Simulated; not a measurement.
Zr2Ti3N5: computed properties

Computed with DFT PBE, scalar-relativistic, plane waves, PAW.

Plane waves to 420 eV, a k mesh through Γ of 12×12×12 on the computed 10-atom cell and Gaussian smearing (0.10 eV); no spin polarisation.

The structure is relaxed at this level of theory with its symmetry kept, and needn't be the ground state of this composition.

```
CELL_PARAMETERS angstrom
1.55603 0.89837 12.65149
-1.55603 0.89837 12.65149
0.00000 -1.79675 12.65149
ATOMIC_POSITIONS crystal
Zr 0.59916 0.59916 0.59916
Zr 0.40084 0.40084 0.40084
Ti 0.19803 0.19803 0.19803
Ti 0.80197 0.80197 0.80197
Ti 0.00000 0.00000 0.00000
N 0.30185 0.30185 0.30185
N 0.89633 0.89633 0.89633
N 0.50000 0.50000 0.50000
N 0.10367 0.10367 0.10367
N 0.69815 0.69815 0.69815
```

| Property | Result |
| --- | --- |
| Space group | R-3m (No. 166) |
| Volume per atom | 10.61 Å³ |
| Formation energy from the elements' standard states (uncorrected) | -1.674 eV/atom |
| Kohn–Sham band gap | none (metal) |
| Density of states at the Fermi level | 4.0 states/eV per cell |
| Orbital (Löwdin) character within 0.5 eV of the Fermi level | Ti 3d 60 %, Zr 4d 22 %, N 2p 15 % |
| Bader charge by site (e) | Zr (2 in the cell) 1.88, Ti (2 in the cell) 1.75, Ti (1 in the cell) 1.74, N (2 in the cell) -1.81, N (2 in the cell) -1.81, N (1 in the cell) -1.76 |

A magnetic start lost its moments in a first run, so spin was left out; other magnetic orders weren't tried.

The cell was found from a structure generator's guess, not taken from experiment. Löwdin shares on free-atom orbitals overweight diffuse shells.

Wall time of the runs with 10 atoms in the input, where recorded: PBE single point (2 runs), 12 to 57 s each; PBE cell relaxation, 60 s. They ran on 4 threads of Intel Xeon Platinum 8488C (Sapphire Rapids). Launch command: `dft run input.yaml --threads 4 --pin off --max-ram 8192MiB --backend cpu --events-out ev --progress --plain --runs-dir out`. Each time covers all that its run computed. The hosts were shared, and the program was a development build.
